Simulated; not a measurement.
Level of theory: DFT PBE, scalar-relativistic, plane waves, PAW. All cells share a 420 eV cutoff and Γ-centred k meshes spaced about 0.3 Å⁻¹ or finer (0.25 for metals, 2π included). Collinear spin where magnetic atoms keep a moment.

A search over trial structures of VHg₂N₂ gave this relaxed cell. It has no moments.

```
CELL_PARAMETERS angstrom
3.68515 0.00000 0.00000
0.00000 3.68515 0.00000
0.00000 0.00000 6.67270
ATOMIC_POSITIONS crystal
V 0.00000 0.00000 0.70652
Hg 0.00000 0.00000 0.29280
Hg 0.50000 0.50000 0.03211
N 0.50000 0.00000 0.67368
N 0.00000 0.50000 0.67368
```

Wave vectors count in units of this cell's reciprocal vectors.

Task: Is it a true minimum?

Result: No. The phonons on a 2×2×1 q mesh of the computed 5-atom cell go imaginary, to 258i cm⁻¹ at q = (0.00, 0.00, 0.00). (Phonon run: 8×8×6 k mesh, Gaussian smearing of 0.10 eV.) With atoms moved at random and symmetry off, it falls by 459 meV/atom into Amm2 (No. 38). Conventional cell: a = 3.101 Å, b = 3.065 Å, c = 18.698 Å. V is surrounded by 4 N at 1.82–1.83 Å; Hg on its first site has 1 N at 2.39 Å and 5 Hg at 2.93–3.10 Å; Hg on its second site is surrounded by 2 N at 2.59 Å and 5 Hg at 2.93–3.10 Å; N on its first site has 2 V at 1.83 Å and 2 Hg at 2.59 Å; 1 more site not described.

```cif
data_structure
_symmetry_space_group_name_H-M 'Amm2'
_symmetry_Int_Tables_number 38
_cell_length_a 3.1009
_cell_length_b 3.0653
_cell_length_c 18.6976
_cell_angle_alpha 90.000
_cell_angle_beta 90.000
_cell_angle_gamma 90.000
_cell_volume 177.72
loop_
_atom_site_label
_atom_site_type_symbol
_atom_site_symmetry_multiplicity
_atom_site_Wyckoff_symbol
_atom_site_fract_x
_atom_site_fract_y
_atom_site_fract_z
_atom_site_occupancy
V1 V 2 a 0.00000 0.00000 0.32256 1
Hg1 Hg 2 b 0.50000 0.50000 0.00127 1
Hg2 Hg 2 b 0.50000 0.50000 0.15821 1
N1 N 2 a 0.00000 0.50000 0.26913 1
N2 N 2 b 0.50000 0.00000 0.37357 1
```

Spin–orbit coupling, which can matter for Hg, is left out. Spin polarisation was left out, though V can carry moments; a magnetic state may lie lower. Phonons of metals hang on the k mesh and the smearing.

Wall-clock times, where recorded: PBE phonon run, 6.1 min on 3 threads; PBE cell relaxation (2 runs, 5 atoms), 3.7 to 12 min each on one thread. They ran on Intel Xeon at 2.7 GHz. Launch command of the longest: `dft run input.yaml --threads 1 --pin off --max-ram 2560MiB --backend cpu --events-out ev --progress --plain --runs-dir out`. This isn't a like-for-like benchmark. The hosts were shared, so the times are rough. The program was a development build.
